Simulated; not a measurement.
A free-standing Janus 1T monolayer of PbBrI at its r2SCAN geometry, run in a PAW code at 4 levels of theory. The calculation is non-magnetic, and the structure need not be a phase that has been made.

The LDA input:
```yaml
crystal:
  lattice:
    - [4.5375102022, 0.0, 0.0]
    - [-2.2687551011, 3.929599105, 0.0]
    - [0.0, 0.0, 30.4969528048]
  atoms:
    - { symbol: Pb, position: [0.0, 0.0, 0.2986858992] }
    - { symbol: Br, position: [0.3333333333, 0.6666666667, 0.3508975419] }
    - { symbol: I, position: [0.6666666667, 0.3333333333, 0.2357509126] }
  periodic: [true, true, false]
kpoints:
  mp_grid: { grid: [6, 6, 1] }
  band_path:
    path:
      - [0.0, 0.0, 0.0]
      - [0.5, 0.0, 0.0]
      - [0.3333333333, 0.3333333333, 0.0]
      - [0.140625, 0.140625, 0.0]
      - [0.05, 0.0, 0.0]
    npoints: 1
hamiltonian:
  xc: lda
scf:
  occupations: { method: fixed }
  n_extra_bands: 4
output:
  forces: true
  stress: true
  eigenvalues: true
```

Main results, then, where recorded, the levels near the gap in eV from the Fermi energy (columns number the bands from 0), one row a point of the path (Γ, M, K, K–Γ (0.58), Γ–M (0.10)):
```
Crystal: 3 atoms, lattice volume = 543.779 Å³
Symmetry: 6 space group operations
Space group: P3m1 (ITA 156)
```
```
Basis set: ecut = 420 eV, 10691 PW (Γ)
k-points: 7 of 36 (time reversal used)
SCF converged after 8 iterations
Free energy (F): -21653.995186 eV
Fermi energy:    -6.936255 eV
--- Forces (eV/Å), atoms counted from 1 ---
  atom   1  Pb      0.00000      0.00000    -0.01508
  atom   2  Br      0.00000      0.00000    -0.31420
  atom   3  I       0.00000      0.00000      0.32808
--- 2D stress c σ (N/m, compression-positive) ---
       -1.459029       0.000000       0.000000
        0.000000      -1.459029       0.000000
        0.000000       0.000000       0.000000
  P = ½ c Tr σ = -1.4590 N/m
```
```tsv
band_16	band_17	band_18	band_19	band_20	band_21
-0.381	-0.317	-0.317	2.526	3.811	3.811
-0.736	-0.575	-0.468	3.375	4.497	4.656
-0.874	-0.721	-0.029	4.048	4.420	4.701
-0.801	-0.553	0.005	3.383	3.837	4.327
-0.476	-0.324	-0.242	2.606	3.776	3.836
```

With LDA the valence top lies at K–Γ (0.58 of the way from K) and the conduction bottom at Γ, 2.52 eV higher; the smallest vertical gap, at Γ, is 2.84 eV.

PBE+SOC. Against the first input these blocks differ (the band path and keys that only write files left aside):
```yaml
hamiltonian:
  xc: pbe
scf:
  occupations: { method: fixed }
  n_extra_bands: 8
magnetization:
  noncollinear: true
  spin_orbit: true
```

```
Basis set: ecut = 420 eV, 10691 PW (Γ)
k-points: 7 of 36 (time reversal used)
SCF converged after 9 iterations
Free energy (F): -22246.763795 eV
Fermi energy:    -6.543591 eV
--- Forces (eV/Å), atoms counted from 1 ---
  atom   1  Pb      0.00000      0.00000    -0.00754
  atom   2  Br      0.00000      0.00000      0.11014
  atom   3  I       0.00000      0.00000    -0.10263
--- 2D stress c σ (N/m, compression-positive) ---
        0.379092       0.000000       0.000000
        0.000000       0.379092       0.000000
        0.000000       0.000000       0.000000
  P = ½ c Tr σ = 0.3791 N/m
```
```tsv
band_32	band_33	band_34	band_35	band_36	band_37	band_38	band_39	band_40	band_41	band_42	band_43
-0.890	-0.890	-0.244	-0.244	-0.173	-0.173	2.007	2.007	3.559	3.559	4.359	4.359
-1.258	-1.258	-0.591	-0.591	-0.419	-0.419	2.976	2.976	4.366	4.366	4.924	4.924
-1.230	-0.939	-0.905	-0.835	-0.153	-0.053	3.274	3.586	4.349	4.740	4.928	4.932
-1.228	-0.837	-0.703	-0.580	-0.108	0.015	2.598	2.931	3.822	4.222	4.457	4.623
-0.953	-0.785	-0.370	-0.250	-0.155	-0.129	2.024	2.118	3.545	3.627	4.339	4.342
```

PBE+SOC gives an indirect gap of 1.99 eV, from K–Γ (0.58 of the way from K) to Γ; the least direct gap is 2.15 eV at Γ–M (0.10 of the way from Γ). With the atoms held, the mean in-plane stress is +0.38 N/m (compression positive).

**Question.** Another run on the same cell gave
```
Basis set: ecut = 500 eV, 13821 PW (Γ)
k-points: 7 of 36 (time reversal used)
SCF converged after 7 iterations
Free energy (F): -22244.411907 eV
Fermi energy:    -7.008591 eV
--- Forces (eV/Å), atoms counted from 1 ---
  atom   1  Pb      0.00000      0.00000      0.00047
  atom   2  Br      0.00000      0.00000    -0.00111
  atom   3  I       0.00000      0.00000      0.00073
--- 2D stress c σ (N/m, compression-positive) ---
       -0.003609       0.000000       0.000000
        0.000000      -0.003609       0.000000
        0.000000       0.000000       0.000000
  P = ½ c Tr σ = -0.0036 N/m
```
```tsv
band_16	band_17	band_18	band_19	band_20	band_21
-0.385	-0.385	-0.358	3.131	4.287	4.287
-0.821	-0.656	-0.455	3.927	4.980	5.168
-0.967	-0.806	-0.022	4.566	4.965	5.206
-0.889	-0.622	0.006	3.912	4.387	4.822
-0.520	-0.393	-0.246	3.202	4.263	4.312
```
Which level of theory gave it?

**Answer.** It is r2SCAN, on 6×6×1; the blocks that differ from the first input, but for the band path:
```yaml
hamiltonian:
  xc: r2scan
```
r2SCAN gives an indirect gap of 3.12 eV, from K–Γ (0.58 of the way from K) to Γ; the least direct gap is 3.45 eV at Γ–M (0.10 of the way from Γ). The mean stress is close to zero (0.00 N/m).

HSE06. Against the first input these blocks differ (the band path and keys that only write files left aside):
```yaml
hamiltonian:
  xc: hse06
```

```
Basis set: ecut = 420 eV, 10691 PW (Γ)
k-points: 7 of 36 (time reversal used)
Exchange kernel: α = 0.2500, screened, ω = 0.2079 Å⁻¹, Wigner–Seitz truncation, v(0) = 1046.9126 eV·Å³, q-mesh 6×6×1
hybrid outer 1: dexx = +7.650e-3 eV, tail = 2.55e-5 eV
hybrid outer 2: dexx = +2.968e-7 eV, tail = 1.12e-8 eV, Δε = 2.50e-3 eV, ΔF = 6.42e-3 eV/Å
hybrid SCF converged: 2 outer / 12 inner (+4 warm-up)
Free energy (F): -22215.106072 eV
Fermi energy:    -7.320387 eV
--- Forces (eV/Å), atoms counted from 1 ---
  atom   1  Pb      0.00000      0.00000    -0.01035
  atom   2  Br      0.00000      0.00000    -0.02481
  atom   3  I       0.00000      0.00000      0.03487
--- 2D stress c σ (N/m, compression-positive) ---
        0.058193       0.000000       0.000000
        0.000000       0.058193       0.000000
        0.000000       0.000000       0.000000
  P = ½ c Tr σ = 0.0582 N/m
```
```tsv
band_16	band_17	band_18	band_19	band_20	band_21
-0.437	-0.437	-0.366	3.504	4.746	4.746
-0.920	-0.736	-0.482	4.331	5.457	5.631
-1.089	-0.893	-0.026	4.999	5.407	5.705
-0.986	-0.693	0.008	4.333	4.801	5.294
-0.571	-0.445	-0.257	3.579	4.714	4.772
```

With HSE06 the valence top lies at K–Γ (0.58 of the way from K) and the conduction bottom at Γ, 3.50 eV higher; the smallest vertical gap, at Γ–M (0.10 of the way from Γ), is 3.84 eV. The mean stress, +0.1 N/m, is small, and the program warns that its thresholds are loose for a hybrid's stress.

Totals of different functionals, or with and without spin-orbit coupling, can't be compared.

Only the levels marked +SOC include spin-orbit coupling.

Timing: 7 timed runs behind this (inputs of 3 atoms) took 3.7 s to 5.3 min of wall time each (median 19 s), on 4 threads of Arm Neoverse V2. Among them: LDA single point, 3.7 s; PBE band structure, 6.5 s; r2SCAN single point, 9.6 s; PBE relaxation, 19 s; r2SCAN relaxation, 41 s; HSE06 single point, 5.3 min. Launch command: `dft run input.yaml --threads 4 --pin off --max-ram 5529MiB --backend cpu --events-out ev --progress --plain --runs-dir out`. Each time covers all that its run computed. The hosts were shared, so the times are rough. The program was a development build.
